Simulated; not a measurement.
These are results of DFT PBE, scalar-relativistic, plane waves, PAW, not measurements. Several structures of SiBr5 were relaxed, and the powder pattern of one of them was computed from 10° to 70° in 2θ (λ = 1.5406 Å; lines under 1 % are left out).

Cu Kα1 powder pattern (kinematic, no thermal factors).
```csv
2θ (°),relative intensity
13.88,68
16.05,51
22.77,26
26.77,100
27.98,88
32.42,17
35.42,27
36.37,6
39.98,14
42.52,47
46.50,48
48.77,11
49.51,10
52.38,4
54.47,11
55.15,34
57.83,3
59.79,10
60.43,12
62.97,9
64.83,24
67.88,7
69.67,7
```

Question: Which structure gives it?
A.

```
Si Br
1.0
     0.00000    5.51885    5.51885
     5.51885    0.00000    5.51885
     5.51885    5.51885    0.00000
Si Br
1 5
Cartesian
  8.2783 8.2783 8.2783
  2.7594 2.7594 2.7594
  9.5543 7.0022 7.0022
  7.0022 9.5543 7.0022
  7.0022 7.0022 9.5543
  9.5543 9.5543 9.5543
```

B.

```
Si Br
1.0
     6.46698    0.00000    0.00000
     0.00000    6.46698    0.00000
     0.00000    0.00000    6.46698
Si Br
1 5
Direct
  0.00000 0.00000 0.00000
  0.80153 0.80153 0.19847
  0.80153 0.19847 0.80153
  0.19847 0.80153 0.80153
  0.19847 0.19847 0.19847
  0.50000 0.50000 0.50000
```

C.

```
Si Br
1.0
    -2.64381    3.39742    6.59680
     2.64381   -3.39742    6.59680
     2.64381    3.39742   -6.59680
Si Br
1 5
Direct
  0.00000 0.00000 0.00000
  0.00000 0.50000 0.50000
  0.88587 0.12581 0.76006
  0.36574 0.12581 0.23994
  0.63426 0.87419 0.76006
  0.11413 0.87419 0.23994
```

Answer: A. Its strongest line, at 2θ = 26.77°, has d = λ/(2 sin θ) = 3.328 Å and is the (3 1 1) reflection of the conventional F-43m cell with a = 11.038 Å. The others have their strongest lines at 23.8° (B); 32.0° (C).

The cells needn't be stable.
